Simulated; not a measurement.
# H started on an O site in rocksalt CdO, 64 atoms, charge +1

All numbers come from an electronic-structure code (PAW, plane waves, no spin–orbit coupling) at the single k point (¼, ¼, ¼) without its symmetry partners. The atoms were relaxed with PBEsol in a fixed cell; other functionals are single points on those atoms unless said otherwise. The valence top and gap of the host come from its small cell on a dense mesh, with the band extrema sought between the mesh points, lined up by the mean potential, PBEsol gap 0.00 eV, HSE06 gap 0.92 eV. The charge correction uses an assumed dielectric constant of 21.

Cell: a = 9.381 Å, b = 9.381 Å, c = 9.381 Å, α = 90.00°, β = 90.00°, γ = 90.00°.

Nearest atoms after relaxation, from the placed atom (for vacancies from the middle of the vacant sites): Cd at 2.36 Å, Cd at 2.37 Å, Cd at 2.38 Å, Cd at 2.39 Å, Cd at 2.39 Å, Cd at 2.40 Å, O at 3.25 Å, O at 3.25 Å.

Chemical potentials μ are those of reference phases of the elements at zero temperature by the same functional (the usual solids, diamond for C, grey Sn, and the molecules H2, N2, O2, F2, Cl2, Br2 and S8).

| functional | E(defect) − E(host) − Σ nμ + q·E_VBM (eV) | monopole (eV) | alignment (eV) | formation energy at E_F = VBM (eV) | moment (μB) | wall time, shared host |
| --- | --- | --- | --- | --- | --- | --- |
| PBEsol | 1.68 | 0.10 | -0.05 | 1.73 | 0 (no spin) | 4.7 s on NVIDIA GB300 (relaxation) |

Question: Estimate the formation energy and moment that HSE06 gives on these atoms.

Answer: 0.89 eV at E_F = VBM (0.84 eV before the monopole term 0.10 eV and the alignment -0.05 eV), moment 0 (no spin).

Question: How does the monopole term follow by hand for this cubic cell?

Answer: q²·α·e²/(4πε₀)/(2εL) with the Madelung constant α = 2.837 and e²/4πε₀ = 14.40 eV·Å: 1 × 2.837 × 14.40 / (2 × 21 × 9.381) = 0.10 eV.

HSE06 one-electron levels near the gap (the ten most localised at most), from the host's valence top, not corrected for the charge's images:

```
level (eV)  spin  filling  atoms sharing it  element of the atom with most weight
     -0.27  both     2.00              29.4                                spread
     -0.27  both     2.00              29.5                                spread
     -0.19  both     2.00              32.6                                spread
     -0.19  both     2.00              32.7                                spread
     -0.19  both     2.00              37.4                                spread
```

All elements are taken at their own reference at once; growth conditions shift these energies, within the limits that competing phases set.

One k point and a cell of this size can leave errors of several tenths of an eV in such numbers.
